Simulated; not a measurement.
**F-GeGe-F chair monolayer in a perpendicular field**

Aim: how the F-GeGe-F chair monolayer screens a field along its normal, and what the field does to its bands. A positive field points along +c.

Program: an electronic-structure code. Level of theory: plane-wave DFT, PBE-D4, built-in PAW, in the first sound run; inputs show where later runs differ. Results are calculated unless marked as measured.

## (1) The starting structure

The cell holds 4 atoms: 2 F and 2 Ge. Its edges and angles: a = 3.960 Å, b = 3.960 Å, c = 22.340 Å, α = 90.0°, β = 90.0°, γ = 120.0°. Vacuum lies along c.

## (2) Relaxing the slab

The starting cell is a guess, so the in-plane lattice and the atoms are relaxed first, with the slab cut off from its images along the normal. The program lengthens the vector along the normal by itself, so c and the volume that it reports differ from the typed ones.

The input, input.yaml:

```yaml
crystal:
  lattice:
    - [3.96, 0.0, 0.0]
    - [-1.98, 3.429460599, 0.0]
    - [0.0, 0.0, 22.34]
  atoms:
    - { symbol: F, position: [0.6666666667, 0.3333333333, 0.4028648165] }
    - { symbol: Ge, position: [0.6666666667, 0.3333333333, 0.482094897] }
    - { symbol: Ge, position: [0.3333333333, 0.6666666667, 0.517905103] }
    - { symbol: F, position: [0.3333333333, 0.6666666667, 0.5971351835] }
  periodic: [true, true, false]
kpoints:
  mp_grid: { grid: [12, 12, 1] }
hamiltonian:
  xc: pbe
  dispersion: d4
scf:
  occupations: { method: fermi_dirac, width: 0.05 }
  convergence: { dr2_threshold: 1.0e-09 }
relax:
  f_tol: 0.004
  max_steps: 90
  cell: {}
output:
  write_potential: true
  write_density: true
  volumetric_format: npy
```

Launch:

```sh
dft run input.yaml --threads 4 --pin off --max-ram 6144MiB --backend cpu --events-out ev --progress --plain --runs-dir out
```

Numbers of over 12 decimals in the logs are rounded to 6 here.

The program printed:

```text
Warning: crystal.periodic: the lattice vector that does not repeat stood 0.000° off the slab's normal, 22.340 Å along it as the deck builds it. The run solves the slab on a vector along the normal, 32.480 Å long, with every atom where it was (on the deck's vector they left 18.00 Å outside them, and the widest stretch free of ions among them is 1.77 Å). A fractional position that the run reports is one of the run's ce [...]
Warning: relax.cell: scf.convergence.dr2_threshold = 1e-9 eV is looser than the 1.94518847937e-10 eV advised for a relaxation that steers and ends on the stress (1e-10 eV for each atom of the cell: 4, times the square of relax.cell.stress_2d_tol = 0.05 N/m over 14.3 Å (the atoms' height at the walk's start and 5 Å past either face), 3.487e-2 GPa, over a crystal's default 0.05). What an SCF threshold leaves in a stress goes as its square root, and in the free energy as the threshold itself, and one threshold admits the most on a small cell: [figures from the program's tests cut] Set scf.convergence.dr2_threshold to 1.94518847937e-10 eV or tighter. [rest of the remark cut]
crystal.periodic: the lattice vector that does not repeat stood 0.000° off the slab's normal, 22.340 Å along it as the deck builds it. The run solves the slab on a vector along the normal, 32.480 Å long, with every atom where it was (on the deck's vector they left 18.00 Å outside them, and the widest stretch free of ions among them is 1.77 Å). A fractional position that the run reports is one of the run's cell, which [...]
Engine: dft, aarch64-unknown-linux-gnu
Pseudopotentials: kind: paw
Pseudopotential: F, paw, valence charge 7, recommended cutoff 420 eV (normal), F.paw
Pseudopotential: Ge, paw, valence charge 14, recommended cutoff 420 eV (normal), Ge.paw
Functional definition: PBE
  parameter kappa = 0.804
  parameter beta = 0.066725
  exchange = pbe_x(kappa = kappa, mu = beta*pi^2/3)
  correlation = pbe_c(beta = beta)
Crystal: 4 atoms, lattice volume = 441.100 Å³
Basis set: ecut = 420 eV, 8713 PW (Γ), exchange–correlation on 54×54×450 points (8 copies of the dense FFT grid, shifted against one another)
Bands: 26, of which v1, the nominal top of the filled ones, is band 21 counted from 1 (20 counted from 0)
Symmetry: 12 space group operations
Space group: P-3m1 (ITA 164), of the structure as read, at distance tolerance 7.6e-5 Å
k-points: 19 of 144
Non-local potential: F, projectors of the file, l = 0: 2, l = 1: 2, l = 2: 1
Non-local potential: Ge, projectors of the file, l = 0: 2, l = 1: 2, l = 2: 3, l = 3: 1
PAW form: soft (Blöchl's): semilocal exchange-correlation on the pseudo side does not see the compensation charge
PAW one-centre angular grid: F, 110 points (default); XC on 64 Gauss nodes
PAW one-centre angular grid: Ge, 590 points (default); XC on 64 Gauss nodes
Initial density: superposition of atomic densities (neutral atoms: chi_scale 0, normalization atom), corrected by the library's trained network
Initial wavefunctions: pseudopotential atomic-orbital guess
Functional: x = pbe(κ = 0.804, μ = 0.219515), c = pbe(β = 0.066725)
SCF iter   1: F=—  HF=-10206.763240 eV  |F-HF|=—  |Δ(HF+E_count)|=         —  Δρ=2.22e-3  dr2=1.71e-2  ethr=1.77e-3  ⟨swp⟩=9.4  Hψ=2887  notcnv=0
preconditioner: auto → Resta (q_TF=auto, 1.844 Å⁻¹)  ε∞=1.3  [insulator: Δε(μ)=0.833 eV  Ē_g=20.911 eV  σ=0.050 eV  W_gap=1.00  n_scr=36 (ndim 8)  ℏωp=11.5 eV  f_vac=0.811  D(μ)=0.00/eV (n_scr^D=0)  ε∞_Penn≈1.3  vacuum switching on, ρ_ref=3.2e-2 e/Å³]
SCF iter   2: F=—  HF=-10206.763163 eV  |F-HF|=—  |Δ(HF+E_count)|=   7.70e-5  Δρ=1.31e-3  dr2=5.36e-3  ethr=4.07e-5  ⟨swp⟩=3.1  Hψ=1238  notcnv=0  defer=10
SCF iter   3: F=—  HF=-10206.762802 eV  |F-HF|=—  |Δ(HF+E_count)|=   3.60e-4  Δρ=6.48e-4  dr2=1.33e-3  ethr=1.28e-5  ⟨swp⟩=2.9  Hψ=866  notcnv=0  defer=10
SCF iter   4: F=—  HF=-10206.763052 eV  |F-HF|=—  |Δ(HF+E_count)|=   2.49e-4  Δρ=2.38e-4  dr2=1.87e-4  ethr=3.16e-6  ⟨swp⟩=2.7  Hψ=830  notcnv=0  defer=10
SCF iter   5: F=—  HF=-10206.763257 eV  |F-HF|=—  |Δ(HF+E_count)|=   2.05e-4  Δρ=5.98e-5  dr2=1.17e-5  ethr=4.45e-7  ⟨swp⟩=3.1  Hψ=977  notcnv=0  defer=10
SCF iter   6: F=—  HF=-10206.763255 eV  |F-HF|=—  |Δ(HF+E_count)|=   1.56e-6  Δρ=1.18e-5  dr2=4.45e-7  ethr=2.77e-8  ⟨swp⟩=2.9  Hψ=845  notcnv=0  defer=10
SCF iter   7: F=—  HF=-10206.763248 eV  |F-HF|=—  |Δ(HF+E_count)|=   6.95e-6  Δρ=1.75e-6  dr2=6.73e-9  ethr=1.06e-9  ⟨swp⟩=3.3  Hψ=995  notcnv=0  defer=10
SCF iter   8: F=-10206.763248 eV  HF=-10206.763248 eV  |F-HF|=8.57e-10  |Δ(HF+E_count)|=   3.51e-8  Δρ=1.71e-7  dr2=1.03e-10  ethr=2.38e-12  ⟨swp⟩=11.1  Hψ=3623  notcnv=0
SCF 1 converged in 8 iterations: F = -10206.763248 eV  dr2 = 1.03e-10
  greatest PAW one-centre occupation: 0.999 electrons in one spin orbital (limit 2), on the Ge atom at site 2 (counted from 0), in its partial waves of l = 2
relax step   1: F+E_penalty+E_count = -10206.76324820 eV  Δ(F+E_penalty+E_count) = +0.000e0 eV  max|allowed force component| = 3.105e-1 eV/Å  Δτ_max = 0.0000 Å  P = +3.265 N/m  Ω = 441.100 Å³  fix = [c, alpha, beta]  reactions: c +0.000 N/m  (8 SCF iters, accepted)
Crystal: 4 atoms, lattice volume = 476.838 Å³
Basis set: ecut = 420 eV, 9229 PW (Γ), exchange–correlation on 54×54×450 points (8 copies of the dense FFT grid, shifted against one another)
Initial density: handed on by an earlier stage of this run
Initial wavefunctions: those handed on with the density
iter 1 solved again at ethr=5.01e-4 eV; its pass at ethr=3.10e-3 eV (dr2=2.11e-1 eV) is discarded
SCF iter   1: F=—  HF=-10206.966038 eV  |F-HF|=—  |Δ(HF+E_count)|=         —  Δρ=1.22e-2  dr2=2.12e-1  ethr=5.01e-4  ⟨swp⟩=2.0  Hψ=3304  notcnv=0
preconditioner: auto → Resta (q_TF=auto, 1.820 Å⁻¹)  ε∞=1.3  [insulator: Δε(μ)=0.285 eV  Ē_g=20.894 eV  σ=0.050 eV  W_gap=0.88  n_scr=48 (ndim 8)  ℏωp=11.0 eV  f_vac=0.826  D(μ)=0.04/eV (n_scr^D=0)  ε∞_Penn≈1.3  vacuum switching on, ρ_ref=3.2e-2 e/Å³]
SCF iter   2: F=—  HF=-10206.927833 eV  |F-HF|=—  |Δ(HF+E_count)|=   3.82e-2  Δρ=5.87e-3  dr2=5.79e-2  ethr=5.01e-4  ⟨swp⟩=3.2  Hψ=886  notcnv=0
SCF iter   3: F=—  HF=-10206.925091 eV  |F-HF|=—  |Δ(HF+E_count)|=   2.74e-3  Δρ=3.18e-3  dr2=1.91e-2  ethr=1.38e-4  ⟨swp⟩=2.8  Hψ=990  notcnv=0  defer=16
SCF iter   4: F=—  HF=-10206.922289 eV  |F-HF|=—  |Δ(HF+E_count)|=   2.80e-3  Δρ=5.97e-4  dr2=4.44e-4  ethr=4.55e-5  ⟨swp⟩=2.8  Hψ=802  notcnv=0  defer=16
SCF iter   5: F=—  HF=-10206.922416 eV  |F-HF|=—  |Δ(HF+E_count)|=   1.27e-4  Δρ=7.58e-5  dr2=1.07e-5  ethr=1.06e-6  ⟨swp⟩=3.2  Hψ=917  notcnv=0  defer=16
[...]
[... from here on, the SCF cycles and remarks between the steps are left out ...]
relax step   4: F+E_penalty+E_count = -10206.94605516 eV  Δ(F+E_penalty+E_count) = -1.110e-2 eV  max|allowed force component| = 4.747e-2 eV/Å  Δτ_max = 0.0139 Å  P = -0.077 N/m  Ω = 492.329 Å³  energy of the carried Pulay correction = -1.988e-2 eV  fix = [c, alpha, beta]  reactions: c -0.000 N/m  (8 SCF iters, accepted)
relax step   5: F+E_penalty+E_count = -10206.94651142 eV  Δ(F+E_penalty+E_count) = -4.563e-4 eV  max|allowed force component| = 6.418e-3 eV/Å  Δτ_max = 0.0016 Å  P = -0.008 N/m  Ω = 491.461 Å³  energy of the carried Pulay correction = -1.956e-2 eV  fix = [c, alpha, beta]  reactions: c -0.000 N/m  (7 SCF iters, accepted)
relax step   6: F+E_penalty+E_count = -10206.94656363 eV  Δ(F+E_penalty+E_count) = -5.222e-5 eV  max|allowed force component| = 1.486e-4 eV/Å  Δτ_max = 0.0002 Å  P = -0.001 N/m  Ω = 491.327 Å³  energy of the carried Pulay correction = -1.952e-2 eV  fix = [c, alpha, beta]  reactions: c -0.000 N/m  (5 SCF iters, accepted)
relax step   7: F+E_penalty+E_count = -10206.99144397 eV  Δ(F+E_penalty+E_count) = -4.488e-2 eV  max|allowed force component| = 9.553e-4 eV/Å  Δτ_max = 0.0000 Å  P = +0.619 N/m  Ω = 491.327 Å³  fix = [c, alpha, beta]  reactions: c +0.000 N/m  stress off target by 6.19e-1 N/m on what of the cell is left free  SCF on the basis re-selected at this cell (its energy is not comparable with the rows above)  (7 SCF iters)
relax step   8: F+E_penalty+E_count = -10206.99536580 eV  Δ(F+E_penalty+E_count) = -3.922e-3 eV  max|allowed force component| = 1.263e-3 eV/Å  Δτ_max = 0.0071 Å  P = +0.232 N/m  Ω = 501.137 Å³  energy of the carried Pulay correction = -3.968e-3 eV  fix = [c, alpha, beta]  reactions: c +0.000 N/m  (7 SCF iters, accepted)
relax step   9: F+E_penalty+E_count = -10206.99400473 eV  Δ(F+E_penalty+E_count) = +1.361e-3 eV  max|allowed force component| = 4.536e-3 eV/Å  Δτ_max = 0.0043 Å  P = +0.021 N/m  Ω = 507.146 Å³  energy of the carried Pulay correction = -6.767e-3 eV  fix = [c, alpha, beta]  reactions: c +0.000 N/m  (7 SCF iters, accepted)
relax step  10: F+E_penalty+E_count = -10206.99375984 eV  Δ(F+E_penalty+E_count) = +2.449e-4 eV  max|allowed force component| = 7.615e-4 eV/Å  Δτ_max = 0.0002 Å  P = +0.000 N/m  Ω = 507.666 Å³  energy of the carried Pulay correction = -7.024e-3 eV  fix = [c, alpha, beta]  reactions: c +0.000 N/m  (6 SCF iters, accepted)
iter 1 solved again at ethr=1.72e-7 eV; its pass at ethr=3.10e-3 eV (dr2=7.22e-5 eV) is discarded
SCF iter   1: F=—  HF=-10206.976648 eV  |F-HF|=—  |Δ(HF+E_count)|=         —  Δρ=4.04e-4  dr2=2.94e-5  ethr=1.72e-7  ⟨swp⟩=5.3  Hψ=4783  notcnv=0
preconditioner: auto → LDOS  [insulator: Δε(μ)=0.937 eV  Ē_g=20.593 eV  σ=0.050 eV  W_gap=0.69  n_scr=48 (ndim 8)  ℏωp=10.7 eV  f_vac=0.825  D(μ)=0.22/eV (n_scr^D=2)  ε∞_Penn≈1.3  β→1.0]
SCF iter   2: F=—  HF=-10207.001559 eV  |F-HF|=—  |Δ(HF+E_count)|=   2.49e-2  Δρ=5.75e-5  dr2=9.69e-6  ethr=7.00e-8  ⟨swp⟩=3.5  Hψ=1198  notcnv=0  defer=1
SCF iter   3: F=—  HF=-10207.001474 eV  |F-HF|=—  |Δ(HF+E_count)|=   8.48e-5  Δρ=4.12e-5  dr2=6.33e-6  ethr=2.31e-8  ⟨swp⟩=2.9  Hψ=837  notcnv=0  defer=1
SCF iter   4: F=—  HF=-10207.001548 eV  |F-HF|=—  |Δ(HF+E_count)|=   7.36e-5  Δρ=5.27e-6  dr2=1.33e-7  ethr=1.51e-8  ⟨swp⟩=2.3  Hψ=657  notcnv=0  defer=1
SCF iter   5: F=—  HF=-10207.001387 eV  |F-HF|=—  |Δ(HF+E_count)|=   1.61e-4  Δρ=1.24e-6  dr2=8.14e-9  ethr=3.17e-10  ⟨swp⟩=3.1  Hψ=912  notcnv=0  defer=1
SCF iter   6: F=-10207.001388 eV  HF=-10207.001388 eV  |F-HF|=1.35e-8  |Δ(HF+E_count)|=   1.04e-6  Δρ=2.38e-7  dr2=1.70e-10  ethr=2.38e-12  ⟨swp⟩=13.6  Hψ=4338  notcnv=0
SCF 11 converged in 6 iterations: F = -10207.001388 eV  dr2 = 1.70e-10
  greatest PAW one-centre occupation: 0.998 electrons in one spin orbital (limit 2), on the Ge atom at site 2 (counted from 0), in its partial waves of l = 2
relax step  11: F+E_penalty+E_count = -10207.00138839 eV  Δ(F+E_penalty+E_count) = -7.629e-3 eV  max|allowed force component| = 7.051e-4 eV/Å  Δτ_max = 0.0000 Å  P = +0.041 N/m  Ω = 507.666 Å³  fix = [c, alpha, beta]  reactions: c +0.000 N/m  stress off target by 4.10e-2 N/m on what of the cell is left free  SCF on the basis re-selected at this cell (its energy is not comparable with the rows above)  (6 SCF iters)
basis re-selected at this cell: Δ(F+E_penalty+E_count) = -7.629e-3 eV, ΔP = +0.041 N/m vs the last step (what re-selecting the basis moved, of the pressure what is left beyond the Pulay correction that the steps carried, after the strain that the cell walked since its last selection, with what the two solves' SCF thresholds leave and, on support functions, any second-order correction that the steps lacked; it is no m [...]
WARN: The output density's exchange-correlation potential varies sharply where the density is thin. Do not read a vacuum level from v_tot or v_xc, or from such a field of the output density. On a cell that repeats whose density bears no net charge and no dipole along the vacuum's axis use v_es (v_loc + v_h of the components); under efield.dipole_correction with no amplitude use v_es + v_field, which holds any externa [...]
SCF converged after 6 iterations
Free energy (F): -10207.001388 eV
Harris-Foulkes:  -10207.001388 eV  (|F-HF|=1.35e-8)
Internal energy: -10206.999499 eV  (E = F + TS)
E sigma→0 (E₀):  -10207.000444 eV
Entropy (-TS):   -0.001889 eV (-0.472 meV/atom)
Fermi energy:    -7.024099 eV
--- Per-component energies (eV) ---
  E_band       = -961.236120
  E_kinetic    = 631.604890
  E_local      = -74859.900687  (includes V_loc(G=0)·N_el)
  E_nonlocal   = 984.119995
  E_hartree    = 36685.149408
  E_xc         = -308.278415
  E_vxc        = -330.383654  (∫ρ·V_xc dr)
  E_paw        = -4440.338246  (= ΣΔE_a)
  E_vpaw       = -756.979419  (= ΣTr[D̂ρ^β])
  E_aug_tail   = 0.004746  (compensation charges beyond the density's cutoff)
  E_ewald      = 31101.037128
  E_disp       = -0.398317  (pairwise vdW)
  E_smearing   = -0.001889  (= −TS)
  E_closure    = 0.000000  (closes the sum)
  Σ components = -10207.001388   (vs F -10207.001388, Δ=0.00e0)
--- Forces (eV/Å), atoms counted from 1 ---
  atom   1  F      0.00000000    -0.00000000     0.00070515
  atom   2  Ge     0.00000000    -0.00000000    -0.00060437
  atom   3  Ge     0.00000000     0.00000000     0.00060437
  atom   4  F      0.00000000     0.00000000    -0.00070515
  max |Σ_I F_I| component: 1.08e-19 eV/Å
--- 2D stress c σ (N/m, compression-positive) ---
        0.040955       0.000000       0.000000
        0.000000       0.040955      -0.000000
        0.000000      -0.000000       0.000000
  P = ½ c Tr σ = 0.0410 N/m
--- Band table (eV; the first three rows and the last of 19) ---
  k-point 0: bands = [... 17 lower, -10.9027, -10.9027, -7.1468, -7.0632, -7.0632, -5.0794, -3.0806, -3.0806, ... 1 higher]
  k-point 1: bands = [... 17 lower, -10.9026, -10.8956, -8.1329, -7.1735, -6.1237, -4.9664, -3.1120, -2.8261, ... 1 higher]
  k-point 2: bands = [... 17 lower, -10.9038, -10.8787, -9.0248, -7.4281, -5.4822, -4.7084, -2.8592, -2.1478, ... 1 higher]
  k-point 18: bands = [... 17 lower, -11.0109, -10.5647, -10.5647, -9.0922, -2.5537, -2.5537, -1.5540, -1.5540, ... 1 higher]
  the weakly bound empty levels are not read free of the cell's end (no_gap_told)
--- Relaxed structure (9 steps of the walk, 9 accepted, 2 SCFs on fresh bases) ---
  F+E_penalty+E_count = -10207.00138839 eV   max|allowed force component| = 7.051e-4 eV/Å   (the final SCF, on the basis selected at the relaxed cell)
  cell:  # Å, volume = 507.6664 Å³
    - [4.248307, 0.0, 0]
    - [-2.124153, 3.679142, 0]
    - [0, 0, 32.47999999756]
  atoms:
    - { symbol: F, position: [0.666667, 0.333333, 0.280250] }
    - { symbol: Ge, position: [0.666667, 0.333333, 0.334740] }
    - { symbol: Ge, position: [0.333333, 0.666667, 0.353068] }
    - { symbol: F, position: [0.333333, 0.666667, 0.407557] }
```

Wall time 33 s (4 threads of Arm Neoverse V2, shared host); peak memory 0.89 GiB.

The steps of the relaxation:

```
step  energy less that of the first step (eV)  largest force component (eV/Å)  volume (Å³)
   1                                   0.0000                          0.3105       441.10
   2                                  -0.1591                          0.2301       476.84
   3                                  -0.1717                          0.2064       499.83
   4                                  -0.1828                          0.0475       492.33
   5                                  -0.1833                          0.0064       491.46
   6                                  -0.1833                          0.0001       491.33
  7*                                  -0.2282                          0.0010       491.33
   8                                  -0.2321                          0.0013       501.14
   9                                  -0.2308                          0.0045       507.15
  10                                  -0.2305                          0.0008       507.67
 11*                                  -0.2381                          0.0007       507.67
```

Relaxation steps marked * repeat the geometry before them on a plane-wave basis chosen anew for their cell, so energy and pressure can jump there.

Forces are held to the 12 operations that the run works with; a distortion that breaks them can't arise in this run.

| cell as run | before | after | change |
| --- | --- | --- | --- |
| a (Å) | 3.960 | 4.248 | +7.3 % |
| b (Å) | 3.960 | 4.248 | +7.3 % |

The atoms that moved most (Å, along periodic axes as changes of fractional coordinates times the final cell, across vacuum about the mean position):

```csv
atom,dx,dy,dz,length
F4,0.000,0.000,-0.103,0.103
F1,0.000,0.000,0.103,0.103
Ge2,0.000,0.000,0.102,0.102
Ge3,0.000,0.000,-0.102,0.102
```

Final coordinates:

```xyz
4
Lattice="4.2483 0.0000 0.0000 -2.1242 3.6791 0.0000 0.0000 0.0000 32.4800" Properties=species:S:1:pos:R:3
F     2.1242    1.2264    9.1025
Ge    2.1242    1.2264   10.8724
Ge    0.0000    2.4528   11.4676
F     0.0000    2.4528   13.2375
```

This step gave:

```yaml
energy_at_zero_smearing: -10207.0004 eV
```

The lattice constant a goes from 3.960 to 4.248 Å.

[end of part 1 of 4]

[Logs are printed without paths, hosts, clocks, repeated set-up lines and the standing remarks that a program may print on its own settings, such as how far it seeks lower states.]

[Hosts, paths, dates, database ids (printed as entryN), source tags and the programs' standing remarks are cut or masked in the printed files.]

[Maps of the electrostatic potential energy from the program leave out the sawtooth potential of an applied field or a dipole correction, so their vacuum need not be flat; planar profiles and work functions include it.]
